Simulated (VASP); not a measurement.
# Si4W (P6/mmm) in VASP: a series of runs

The runs below take Si4W through single point, electron localisation function, with PBE+TS, RPBE, RPBE+D4+U.

All numbers are computed with VASP 6.6.1; they aren't measurements. Logs are shortened: lines on timing, memory, paths and dates and some standing lists are left out, and cuts for length are marked.

## Step 1: Starting point

It takes space group P6/mmm (No. 191, hexagonal). Conventional cell: a = 4.454 Å, b = 4.454 Å, c = 4.531 Å, α = 90.00°, β = 90.00°, γ = 120.00°. Si (site symmetry 3m) has 1 Si at 1.65 Å as nearest neighbours. W (site symmetry 6/mmm) is surrounded by 12 Si at 2.70 Å.

The cell was built by a generator and needn't be a form met in nature.

## Step 2: Single point, PBE+TS, spin-orbit coupling, no magnetisation

INCAR

```
PREC     = Accurate       # precision mode
ENCUT    = 520            # plane-wave cutoff, eV
EDIFF    = 1E-6           # SCF threshold, eV
ISMEAR   = 0              # smearing method
SIGMA    = 0.05           # smearing width, eV
LREAL    = F              # projectors in reciprocal space
LASPH    = T              # aspherical terms in the spheres
NELM     = 80             # most SCF steps
ALGO     = Normal         # electronic algorithm
ISIF     = 2              # what is computed and relaxed
LWAVE    = F              # write WAVECAR
LCHARG   = F              # write CHGCAR
MAGMOM   = 0 0 0 0 0 0 0 0 0 0 0 0 0 0 0 # initial moments
LORBIT   = 11             # projections on sites
LSORBIT  = T              # spin-orbit coupling
GGA_COMPAT= F            
LMAXMIX  = 4              # l up to which the mixer works
GGA      = PE             # functional
IVDW     = 2              # dispersion correction
```

KPOINTS

```
Automatic mesh
0
Gamma
  5 5 5
```

POSCAR

```
Si4W
4.454
    0.999994449933      0.000000000000      0.000000000000
   -0.499997224966      0.866020597216      0.000000000000
    0.000000000000      0.000000000000      1.017377123934
Si W
4 1
Direct
    0.3333333300      0.6666666700      0.8179659200
    0.3333333300      0.6666666700      0.1820340800
    0.6666666700      0.3333333300      0.1820340800
    0.6666666700      0.3333333300      0.8179659200
    0.0000000000      0.0000000000      0.0000000000
```

Potentials or basis: VASP PAW PBE potentials, release 64 (Si, W_sv).

The run is started by

```
cat potpaw_PBE.64/Si/POTCAR potpaw_PBE.64/W_sv/POTCAR > POTCAR
mpirun -np 1 vasp_ncl > vasp.out
```

OUTCAR:

```text
PREC = Accurate
   ENCUT = 520
   EDIFF = 1E-6
   ISMEAR = 0
   LREAL = F
   LASPH = T
   NELM = 80
   ISIF = 2
   LORBIT = 11
   LSORBIT = T
   GGA = PE
   IVDW = 2
  IVDW =   2

 ion  position               nearest neighbor table
   1  0.333  0.667  0.818-   2 1.65   4 2.57   4 2.57   4 2.57   5 2.70   5 2.70   5 2.70   2 2.88
                             3 3.06   3 3.06   3 3.06
   2  0.333  0.667  0.182-   1 1.65   3 2.57   3 2.57   3 2.57   5 2.70   5 2.70   5 2.70   1 2.88
                             4 3.06   4 3.06   4 3.06
   3  0.667  0.333  0.182-   4 1.65   2 2.57   2 2.57   2 2.57   5 2.70   5 2.70   5 2.70   4 2.88
                             1 3.06   1 3.06   1 3.06
   4  0.667  0.333  0.818-   3 1.65   1 2.57   1 2.57   1 2.57   5 2.70   5 2.70   5 2.70   3 2.88
                             2 3.06   2 3.06   2 3.06
   5  0.000  0.000  0.000-   1 2.70   2 2.70   3 2.70   4 2.70   1 2.70   2 2.70   3 2.70   4 2.70
                             3 2.70   4 2.70   1 2.70   2 2.70

  LATTYP: Found a hexagonal cell.
 ALAT       =     4.4539752800
 C/A-ratio  =     1.0173827705

  Lattice vectors:

 A1 = (   4.4539752800,   0.0000000000,   0.0000000000)
 A2 = (  -2.2269876400,   3.8572557400,   0.0000000000)
 A3 = (   0.0000000000,   0.0000000000,   4.5313977100)

Analysis of symmetry for initial positions (statically):
=====================================================================
 Subroutine PRICEL returns:
 Original cell was already a primitive cell.

 Routine SETGRP: Setting up the symmetry group for a
 hexagonal supercell.

 Subroutine GETGRP returns: Found 24 space group operations
 (whereof 24 operations were pure point group operations)
 out of a pool of 24 trial point group operations.

The static configuration has the point symmetry D_6h.

Analysis of symmetry for dynamics (positions and initial velocities):
=====================================================================
 Subroutine PRICEL returns:
 Original cell was already a primitive cell.

 Routine SETGRP: Setting up the symmetry group for a
 hexagonal supercell.

 Subroutine GETGRP returns: Found 24 space group operations
 (whereof 24 operations were pure point group operations)
 out of a pool of 24 trial point group operations.

The dynamic configuration has the point symmetry D_6h.

Analysis of structural, dynamic, and magnetic symmetry:
=====================================================================
 Subroutine PRICEL returns:
 Original cell was already a primitive cell.

 Routine SETGRP: Setting up the symmetry group for a
 hexagonal supercell.

 Subroutine GETGRP returns: Found 24 space group operations
 (whereof 24 operations were pure point group operations)
 out of a pool of 24 trial point group operations.

The overall configuration has the point symmetry D_6h.

 Subroutine INISYM returns: Found 24 space group operations
 (whereof 24 operations are pure point group operations),
 and found     1 'primitive' translations

----------------------------------------------------------------------------------------

                                     Primitive cell

  volume of cell :      77.8500

  direct lattice vectors                    reciprocal lattice vectors
     4.453975280  0.000000000  0.000000000     0.224518534  0.129625836  0.000000000
    -2.226987640  3.857255740  0.000000000     0.000000000  0.259251672  0.000000000
     0.000000000  0.000000000  4.531397710     0.000000000  0.000000000  0.220682461

  length of vectors
     4.453975280  4.453975280  4.531397710     0.259251672  0.259251672  0.220682461

  position of ions in fractional coordinates (direct lattice)
     0.333333330  0.666666670  0.817965920
     0.333333330  0.666666670  0.182034080
     0.666666670  0.333333330  0.182034080
     0.666666670  0.333333330  0.817965920
     0.000000000  0.000000000  0.000000000

  ion indices of the primitive-cell ions
   primitive index   ion index
                 1           1
                 2           2
                 3           3
                 4           4
                 5           5

----------------------------------------------------------------------------------------

 KPOINTS: Automatic mesh

Automatic generation of k-mesh.
 Grid dimensions read from file:
 generate k-points for:    5    5    5

 Generating k-lattice:
[... 62 lines left out ...]
   PSTRESS=    0.0 pullay stress
   NELECT =      30.0000    total number of electrons
   NUPDOWN=      -1.0000    fix difference up-down
   EMIN   =  10.00;   EMAX   =-10.00  energy-range for DOS
   EFERMI =   0.00;   METHOD = LEGACY
   ISMEAR =     0;   SIGMA  =   0.05  broadening in eV -4-tet -1-fermi 0-gaus
   EFERMI_NEDOS =   21; number of points for ismear=-14 and -15
   IALGO  =     38    algorithm
   IMIX   =      4    mixing-type and parameters
     AMIX     =   0.40;   BMIX     =  1.00
     AMIX_MAG =   1.60;   BMIX_MAG =  1.00
  volume/ion in A,a.u.               =      15.57       105.07
  Fermi-wavevector in a.u.,A,eV,Ry     =   1.191322  2.251272 19.310038  1.419248
  Thomas-Fermi vector in A             =   2.327386
   LORBIT       =     11    0 simple, 1 ext, 2 COOP (PROOUT), +10 PAW based schemes
   GGA     = PE    functional components
   LHFCALC =     F    Hartree Fock is set to
   AEXX    =    0.0000 exact exchange contribution
   IVDW    =     2    specifies the selected vdW correction
   LEPSILON=     F    determine dielectric tensor
   LRPA    =     F    only Hartree local field effects (RPA)
 Gauss-broadening in eV      SIGMA  =   0.05
  energy-cutoff  :      520.00
  volume of cell :       77.85
 maximum number of plane-waves:      4212
 NGX is ok and might be reduce to    36
   NGX = 17   NGY = 17   NGZ = 17

 number of electron      30.0000000 magnetization       0.0000000     -0.0000000      0.0000000

 number of electron      30.0000000 magnetization      -0.0000000     -0.0000000      0.0000000

 number of electron      30.0000000 magnetization       0.0000000      0.0000000      0.0000000

 Free energy of the ion-electron system (eV)
  ---------------------------------------------------
  ext. energy  EPLUGINS =         0.00000000
  ---------------------------------------------------
  free energy    TOTEN  =       -21.56057508 eV

  energy without entropy =      -21.55351449  energy(sigma->0) =      -21.55704478

 E-fermi :   8.8594     XC(G=0): -11.0997

 val. band max:        8.8067662981   @ k =   0.4000   0.2000   0.4000
 cond. band min:       8.8638201193   @ k =   0.2000   0.2000   0.2000
 fundamental gap:      0.0570538212
 Fermi energy:         8.8594056845

 k-point     1 :       0.0000    0.0000    0.0000
  band No.  band energies     occupation
      1     -65.0936      1.00000
      2     -65.0936      1.00000
      3     -35.2286      1.00000
      4     -35.2286      1.00000
      5     -26.6076      1.00000
      6     -26.6076      1.00000
[... 604 lines left out ...]
     37      12.0191      0.00000
     38      12.0191      0.00000

------------------------ aborting loop because EDIFF is reached ----------------------------------------

  Hirshfeld charges:
            ion         q(e)
   ------------------------------
      1     Si      -0.07540392
      2     Si      -0.07540392
      3     Si      -0.07540392
      4     Si      -0.07540392
      5     W        0.30161566

  Tkatchenko/Scheffler method for vdW energy calculation

  Number of pair interactions contributing to vdW energy:  100720

  Edisp (eV):   -2.50688

  FORCE on cell =-STRESS in cart. coord.  units (eV):
  Direction    XX          YY          ZZ          XY          YZ          ZX
  --------------------------------------------------------------------------------------
  -------------------------------------------------------------------------------------
  Total      -3.96437    -3.96437    77.51505    -0.00000     0.00000     0.00000
  in kB     -81.58805   -81.58805  1595.28465    -0.00000     0.00000     0.00000
  external pressure =      477.37 kB  Pullay stress =        0.00 kB

 VOLUME and BASIS-vectors are now :
 -----------------------------------------------------------------------------
  energy-cutoff  :      520.00
  volume of cell :       77.85
      direct lattice vectors                 reciprocal lattice vectors
     4.453975280  0.000000000  0.000000000     0.224518534  0.129625836  0.000000000
    -2.226987640  3.857255740  0.000000000     0.000000000  0.259251672  0.000000000
     0.000000000  0.000000000  4.531397710     0.000000000  0.000000000  0.220682461

 POSITION                                       TOTAL-FORCE (eV/Angst)
 -----------------------------------------------------------------------------------
     -0.00000      2.57150      3.70653        -0.000000      0.000000    -26.456715
     -0.00000      2.57150      0.82487        -0.000000      0.000000     26.456715
      2.22699      1.28575      0.82487         0.000000     -0.000000     26.456715
      2.22699      1.28575      3.70653         0.000000     -0.000000    -26.456715
      0.00000      0.00000      0.00000        -0.000000      0.000000      0.000000
 -----------------------------------------------------------------------------------
    total drift:                               -0.000000      0.000000      0.000000

  FREE ENERGIE OF THE ION-ELECTRON SYSTEM (eV)
  ---------------------------------------------------
  free  energy   TOTEN  =       -24.0674527902 eV

  energy  without entropy=      -24.0603922004  energy(sigma->0) =      -24.06392250

 Spin-Orbit-Coupling matrix elements

 Ion:    1  E_soc:     -0.0007066
 l=   1
     0.0000000    -0.0001485    -0.0000562
    -0.0001485     0.0000000    -0.0001485
    -0.0000562    -0.0001485     0.0000000
 l=   2
     0.0000000     0.0000000     0.0000000     0.0000000     0.0000000
     0.0000000     0.0000000     0.0000000     0.0000000     0.0000000
     0.0000000     0.0000000     0.0000000     0.0000000     0.0000000
     0.0000000     0.0000000     0.0000000     0.0000000     0.0000000
     0.0000000     0.0000000     0.0000000     0.0000000     0.0000000
 l=   3
     0.0000000     0.0000000     0.0000000     0.0000000     0.0000000     0.0000000     0.0000000
     0.0000000     0.0000000     0.0000000     0.0000000     0.0000000     0.0000000     0.0000000
     0.0000000     0.0000000     0.0000000     0.0000000     0.0000000     0.0000000     0.0000000
     0.0000000     0.0000000     0.0000000     0.0000000     0.0000000     0.0000000     0.0000000
[... 69 lines left out ...]
 l=   2
     0.0000000    -0.0070392     0.0000000    -0.0070392    -0.0223602
    -0.0070392     0.0000000    -0.0351818    -0.0069527    -0.0070392
     0.0000000    -0.0351818     0.0000000    -0.0351818     0.0000000
    -0.0070392    -0.0069527    -0.0351818     0.0000000    -0.0070392
    -0.0223602    -0.0070392     0.0000000    -0.0070392     0.0000000
 l=   3
     0.0000000     0.0000000     0.0000000     0.0000000     0.0000000     0.0000000     0.0000000
     0.0000000     0.0000000     0.0000000     0.0000000     0.0000000     0.0000000     0.0000000
     0.0000000     0.0000000     0.0000000     0.0000000     0.0000000     0.0000000     0.0000000
     0.0000000     0.0000000     0.0000000     0.0000000     0.0000000     0.0000000     0.0000000
     0.0000000     0.0000000     0.0000000     0.0000000     0.0000000     0.0000000     0.0000000
     0.0000000     0.0000000     0.0000000     0.0000000     0.0000000     0.0000000     0.0000000
     0.0000000     0.0000000     0.0000000     0.0000000     0.0000000     0.0000000     0.0000000

 total charge

# of ion       s       p       d       tot
------------------------------------------
    1        0.860   1.099   0.000   1.959
    2        0.860   1.099   0.000   1.959
    3        0.860   1.099   0.000   1.959
    4        0.860   1.099   0.000   1.959
    5        2.307   6.246   3.439  11.991
--------------------------------------------------
tot          5.747  10.642   3.439  19.828

 magnetization (x)

# of ion       s       p       d       tot
------------------------------------------
    1       -0.000   0.000   0.000  -0.000
    2        0.000  -0.000   0.000   0.000
    3       -0.000   0.000   0.000  -0.000
    4        0.000   0.000   0.000   0.000
    5       -0.000   0.000   0.000   0.000
--------------------------------------------------
tot         -0.000   0.000   0.000  -0.000

 magnetization (y)

# of ion       s       p       d       tot
------------------------------------------
    1        0.000  -0.000   0.000  -0.000
    2        0.000   0.000   0.000   0.000
    3        0.000  -0.000   0.000  -0.000
    4        0.000   0.000   0.000   0.000
    5       -0.000   0.000  -0.000  -0.000
--------------------------------------------------
tot         -0.000   0.000  -0.000  -0.000

 magnetization (z)

# of ion       s       p       d       tot
------------------------------------------
    1        0.000   0.000   0.000   0.000
    2        0.000   0.000   0.000   0.000
    3        0.000   0.000   0.000   0.000
    4        0.000   0.000   0.000   0.000
    5        0.000   0.000  -0.000   0.000
--------------------------------------------------
tot          0.000   0.000  -0.000   0.000
```

Run time: 2.5 min. Hardware: 1 thread of Intel Xeon Platinum 8375C at 2.90GHz (Ice Lake), shared host; peak memory 0.41 GiB.

Results:

```yaml
Free_energy: -24.0675 eV
Pressure: 47.7 GPa
Largest_force: 26.457 eV/Å
Valence_electrons_inside_the_program's_atomic_spheres: Si 1.96; W 11.99
Hirshfeld_charges: Si -0.08; W +0.30 e
Dispersion_energy_per_atom: -0.501 eV
```

Forces in eV/Å, atoms in the order of the input:
```
Si    0.000   0.000 -26.457
Si    0.000   0.000  26.457
Si    0.000   0.000  26.457
Si    0.000   0.000 -26.457
W     0.000   0.000   0.000
```

Caveat: the pressure on the cell as given is tens of GPa; forces of over 1 eV/Å show positions far from the minimum, so gaps and moduli don't describe the material at rest.

## Step 3: Single point, RPBE, collinear spin, random start (atoms moved at random, drawn with an rms of 0.15 Å)

INCAR

```
  PREC = Accurate
  ENCUT = 520
  EDIFF = 1E-6
  ISMEAR = -1
  SIGMA = 0.1
  LREAL = False
  LASPH = True
  NELM = 100
  ALGO = Normal
  ISIF = 2
  LWAVE = False
  LCHARG = False
  ISPIN = 2
  MAGMOM = -0.57 -0.47 0.23 -0.09 0
  LORBIT = 11
  LMAXMIX = 4
  GGA = RP
```

KPOINTS

```
regular mesh
0
Gamma
  7 7 6
```

POSCAR

```
Si4W
1.0
    4.4539752800      0.0000000000      0.0000000000
   -2.2269876400      3.8572557400      0.0000000000
    0.0000000000      0.0000000000      4.5313977100
Si W
4 1
Direct
    0.3245070000      0.6725380000      0.7901790000
    0.3771790000      0.7101880000      0.1641860000
    0.6642090000      0.3359080000      0.1861130000
    0.6337250000      0.3304410000      0.8188370000
   -0.0030290000     -0.0068090000      0.0204840000
```

Potentials or basis: VASP PAW PBE potentials, release 64 (Si, W_sv).

The run is started by

```
cat potpaw_PBE.64/Si/POTCAR potpaw_PBE.64/W_sv/POTCAR > POTCAR
mpirun -np 1 vasp_std > vasp.out
```

Run time: 7 min. Hardware: 1 thread of Intel Xeon Platinum 8375C at 2.90GHz (Ice Lake), shared host; peak memory 0.48 GiB.

Results (log left out):

```
Free energy                                           : -20.4131 eV
Pressure                                              : 51.6 GPa
Largest force                                         : 25.381 eV/Å
Band gap on the k mesh                                : none (metal or under the smearing width)
Net moment                                            : 0.00 μB per cell
Valence electrons inside the program's atomic spheres : Si 1.90, 1.93, 1.96, 1.94; W 11.99
```

Forces on the atoms (eV/Å):
```
Si   -1.990  -2.062 -21.424
Si    0.602   0.276  22.253
Si    2.121   0.880  25.277
Si   -0.950   0.089 -24.970
W     0.217   0.816  -1.136
```

Stress tensor (GPa, compression positive):
```
  1.84   0.55  10.81
  0.55   2.65   6.28
 10.81   6.28 150.42
```

Levels at points of the mesh, in eV from the Fermi level:
Spin up:
| k point | band 13 | band 14 | band 15 | band 16 | band 17 | band 18 |
| --- | --- | --- | --- | --- | --- | --- |
| (0.00, 0.00, 0.00) | -1.35 | -0.88 | 0.28 | 0.67 | 0.86 | 1.51 |
| (0.00, 0.00, 0.50) | -1.53 | -1.33 | -1.01 | -0.38 | -0.35 | 2.29 |
Spin down:
```tsv
k point	band 11	band 12	band 13	band 14	band 15	band 16	band 17	band 18	band 19
(0.00, 0.00, 0.00)	-2.05	-1.59	-1.35	-0.88	0.28	0.66	0.86	1.51	2.62
(0.00, 0.00, 0.50)	-1.74	-1.68	-1.54	-1.33	-1.01	-0.38	-0.35	2.29	3.51
```

Caveat: the PAW data sets were made with another functional, which shifts forces and pressure a little. The run has no spin-orbit coupling, so splittings on W are missing.

[end of part 1 of 2]
